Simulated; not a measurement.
Equation of state of bismuth, A7 rhombohedral

Level of theory: DFT, RPBE, plane waves (420 eV) with PAW, scalar-relativistic. The PAW files were generated under PBE, with cores re-solved for the functional.

The cell is scaled uniformly from the relaxed one, with fractional coordinates and shape fixed. Energies are extrapolated to zero smearing, pressures are those at the given smearing. Because the bonds are stretched with the cell, B₀ of this curve lies above the true bulk modulus of such a structure. Magnetic state: spin not included.

```tsv
V (Å³/atom)	E − E₀ (meV/atom)	P (GPa)
34.225	83.4	6.41
35.781	34.3	3.79
37.336	8.1	1.70
38.892	0.0	0.04
40.448	6.4	-1.28
42.003	24.3	-2.34
43.559	51.3	-3.18
```

**Question.** Fit a third-order Birch-Murnaghan equation.

**Answer.** V₀ = 38.93 Å³/atom, B₀ = 37 GPa, B₀′ = 4.7.

Timing: 7 timed runs behind this (RPBE equation of state; inputs of 2 atoms) needed 2.8 to 3.5 s of wall time each (median 3.2 s), on 4 threads (processor not recorded). The program was a development build.
